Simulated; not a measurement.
The calculation used DFT PBE, scalar-relativistic, plane waves, PAW. Settings: cutoff 420 eV, Γ-centred meshes spaced at most about 0.3 Å⁻¹, and about 0.25 Å⁻¹ or finer for metals (2π included), Gaussian smearing. No spin polarisation.

Temperature and zero-point effects are left out.

Compare these two cells of AlB₃P₄, each relaxed at this level.

1. Space group Pmn2_1 (No. 31), orthorhombic, a = 6.759 Å, b = 5.848 Å, c = 5.585 Å. Al is surrounded by 4 P at 2.30–2.32 Å; B on a site of symmetry m is surrounded by 4 P at 1.97–2.02 Å; B on a site of symmetry 1 has 4 P at 1.98–2.05 Å; around P on a site of symmetry m lie 3 B at 2.02–2.05 Å and 1 Al at 2.32 Å; P on a site of symmetry 1 has 3 B at 1.97–2.02 Å and 1 Al at 2.30 Å; 1 more site not described.

2. Space group R3m (No. 160), trigonal, a = 3.354 Å, c = 33.943 Å. Around Al lie 3 P at 2.23 Å and 1 P at 2.39 Å; B on its first site is surrounded by 4 P at 1.97–2.03 Å; B on its second site has 4 P at 1.97–2.04 Å; around B on its third site lie 4 P at 1.97–2.04 Å; P on its first site is surrounded by 1 B at 1.97 Å and 3 Al at 2.23 Å; 3 more sites not described.

Problem. Which form is favoured at zero pressure, and by what margin per atom?

Solution. Cell 1 is lower, by 36 meV/atom. Cell 1 has Al and B ordered on wurtzite sites, space group Pmn2_1 (No. 31), 13.8 Å³/atom and a gap of 0.80 eV on its mesh; cell 2 has Al and B ordered on zinc blende sites, space group R3m (No. 160), 13.8 Å³/atom and no gap. Both come from invented guesses.

Kohn–Sham gaps at this level usually fall short of measured ones. Cells relaxed within their symmetry can be saddle points.
